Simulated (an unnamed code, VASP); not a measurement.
# GeSe in VASP and in the unnamed code

```
Ge Se
1.0
     0.00000    2.81089    2.81089
     2.81089    0.00000    2.81089
     2.81089    2.81089    0.00000
Ge Se
1 1
Direct
  0.00000 0.00000 0.00000
  0.50000 0.50000 0.50000
```

The cell was built by a generator and needn't be a form met in nature.

Alike in both runs: task single point; functional PBEsol; k mesh 6 × 6 × 6; occupations fermi-dirac, width 0.02 eV; no spin polarisation.

|  | VASP | unnamed code |
| --- | --- | --- |
| version | VASP 6.6.1 | unnamed code |
| potentials or method | VASP PAW PBE potentials, release 64 (Ge_d, Se) | plane waves, PAW |
| plane-wave cutoff (eV) | 520 | 420 |
| valence electrons in the cell | 20 | 30 |

|  | VASP | unnamed code | unnamed code less VASP |
| --- | --- | --- | --- |
| pressure (GPa) | -2.3 | -2.3 | +0.07 |

The two sets of potentials don't hold the same shells in valence.

Caveats: the PAW data sets were made with another functional, which shifts forces and pressure a little (VASP). A k mesh can miss the band edges.

How long it took:

- unnamed code: 1.6 s of wall time on 4 threads (processor not recorded), started by `dft run input.yaml --threads 4 --pin off --max-ram 3686MiB --backend cpu --events-out ev --progress --plain --runs-dir out`.

Each run was timed once on a shared host, so it is rough. A time includes anything else that the run computed. The unnamed code was a development build.
